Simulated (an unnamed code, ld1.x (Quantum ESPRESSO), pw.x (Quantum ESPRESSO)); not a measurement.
# From atom to crystal: ultrasoft potential for Ti (Z = 22)

ld1.x (Quantum ESPRESSO) 7.5 input, shortened:

```
&input
   title='Ti', zed=22., rel=1, dft='PBESOL', iswitch=3,
   config='[Ar] 3d2 4s2 4p0'
 /
 &inputp
   pseudotype=3, tm=.true., lloc=-1, rcloc=2.95,
   nlcc=.false.,
   which_augfun='PSQ', rmatch_augfun=1.70
 /
6
4S  1  0   2.00   0.00  2.35  2.85  0.0
4S  1  0   0.00   4.60  2.35  2.85  0.0
4P  2  1   0.00   0.00  3.50  4.65  0.0
4P  2  1   0.00   0.35  3.50  4.65  0.0
3D  3  2   2.00   0.00  2.05  2.80  0.0
3D  3  2   0.00   0.70  2.05  2.80  0.0
 &test
   configts(1)='3d2 4s2 4p0'
 /
```

Atomic tests: cutoffs needed: 10 Ry and 15 Ry (the cutoffs (Ry, on a coarse ladder) from which the occupation-weighted sum of valence levels, in a spherical-Bessel basis at the reference potential, stays within 10 and 1 mRy of its value at 400 Ry); ghost test: no extra level below or beside the all-electron valence levels (s, p, d, f tested) (spherical-Bessel basis up to 400 Ry, 20 bohr box); configuration tests: 1 of 7 tests not solved or not reliable.

Crystal test: bcc Ti in pw.x 7.5, no spin, 14³ k-points, Fermi–Dirac smearing 0.01 Ry, cutoffs 40/320 Ry. The reference is all-electron LAPW (unnamed code) with the same functional, mesh and smearing; V0 and B0 come from Birch–Murnaghan fits to the pressures at five volumes. Errors are pseudo minus all-electron; Δ is the rms difference of the E(V) curves that follow from these fits, minima aligned, over ±6 % about the mean V0. Mesh and smearing are coarse, so the numbers serve the comparison and aren't converged zero-temperature values; the lattice is a test structure that the element need not adopt.

All-electron: a0 = 3.218 Å (V0 = 16.66 Å³/atom), B0 = 110.7 GPa.

Question: How far does the potential miss the all-electron equation of state?

Answer: mean pressure error (GPa): +1.57; a0 (Å): 3.236; a0 error (%): +0.58; B0 error (%): -15.9; Δ (meV/atom): 6.4. The largest radius (4.65 bohr) exceeds half the bond length (2.63 bohr), so the spheres overlap, which is one possible source of error among others. This is a poor potential for the solid. Atomic configuration tests: 1 of 7 tests not solved or not reliable.

```json
{"V (Å³/atom)": "15.812", "P all-electron (GPa)": "6.28", "P pseudo (GPa)": "7.14"}
{"V (Å³/atom)": "16.228", "P all-electron (GPa)": "3.02", "P pseudo (GPa)": "4.29"}
{"V (Å³/atom)": "16.644", "P all-electron (GPa)": "0.09", "P pseudo (GPa)": "1.72"}
{"V (Å³/atom)": "17.060", "P all-electron (GPa)": "-2.55", "P pseudo (GPa)": "-0.62"}
{"V (Å³/atom)": "17.476", "P all-electron (GPa)": "-4.91", "P pseudo (GPa)": "-2.74"}
```

Question: At the middle volume, how do free energy and pressure move when the wave cutoff is lowered (ecutrho held at 320 Ry)?

Answer:

```json
{"cutoff (Ry)": "18", "shift of F (meV/atom)": "+7.2", "shift of P (GPa)": "-0.07"}
{"cutoff (Ry)": "24", "shift of F (meV/atom)": "+1.1", "shift of P (GPa)": "-0.03"}
{"cutoff (Ry)": "32", "shift of F (meV/atom)": "+0.5", "shift of P (GPa)": "-0.03"}
```

Input at the middle volume:

```
&control
  calculation='scf', prefix='x', pseudo_dir='./', outdir='./tmp', tstress=.true., disk_io='none'
/
&system
  ibrav=0, nat=1, ntyp=1, ecutwfc=40, ecutrho=320, nbnd=9,
  occupations='smearing', smearing='fd', degauss=0.01
/
&electrons
  conv_thr=1e-09, mixing_beta=0.4, electron_maxstep=70
/
ATOMIC_SPECIES
Ti 1.0 Ti.UPF
CELL_PARAMETERS angstrom
  -1.60841916 1.60841916 1.60841916
  1.60841916 -1.60841916 1.60841916
  1.60841916 1.60841916 -1.60841916
ATOMIC_POSITIONS crystal
Ti 0.0000 0.0000 0.0000
K_POINTS automatic
14 14 14 0 0 0
```

```bash
pw.x < Ti.scf.in > Ti.scf.out
```

Lines of the output:

```
Message from routine setup:
     using ibrav=0 with symmetry is DISCOURAGED, use correct ibrav instead
     lattice parameter (alat)  =       5.2645  a.u.
     unit-cell volume          =     112.3193 (a.u.)^3
     number of electrons       =         4.00
     number of Kohn-Sham states=            9
     kinetic-energy cutoff     =      40.0000  Ry
     charge density cutoff     =     320.0000  Ry
     scf convergence threshold =      1.0E-09
     Exchange-correlation= PBESOL
     number of k points=   104  Fermi-Dirac smearing, width (Ry)=  0.0100
     iteration #  1     ecut=    40.00 Ry     beta= 0.40
     total energy              =      -7.14942288 Ry
     estimated scf accuracy    <       0.01891227 Ry
     iteration #  2     ecut=    40.00 Ry     beta= 0.40
     total energy              =      -7.15118302 Ry
     estimated scf accuracy    <       0.00095804 Ry
     iteration #  3     ecut=    40.00 Ry     beta= 0.40
     total energy              =      -7.15147298 Ry
     estimated scf accuracy    <       0.00003672 Ry
     iteration #  4     ecut=    40.00 Ry     beta= 0.40
     total energy              =      -7.15149353 Ry
     estimated scf accuracy    <       0.00000083 Ry
     iteration #  5     ecut=    40.00 Ry     beta= 0.40
     total energy              =      -7.15149456 Ry
     estimated scf accuracy    <       0.00000022 Ry
     iteration #  6     ecut=    40.00 Ry     beta= 0.40
     the Fermi energy is     8.2109 ev
!    total energy              =      -7.15149464 Ry
     estimated scf accuracy    <          8.1E-10 Ry
     smearing contrib. (-TS)   =      -0.00927600 Ry
     The total energy is F=E-TS. E is the sum of the following terms:
     one-electron contribution =       4.59411248 Ry
     hartree contribution      =       0.32113174 Ry
     xc contribution           =      -2.47886815 Ry
     ewald contribution        =      -9.57859471 Ry
     convergence has been achieved in   6 iterations
          total   stress  (Ry/bohr**3)                   (kbar)     P=       17.24
     Message from routine punch:
     Nothing written, as per user request (disk_io='none')
```

The run at the middle volume (104 k-points, 6 iterations) took about 6.7 s on one core of a shared host (Neoverse-V1, 32 threads, 247 GiB, load 20).
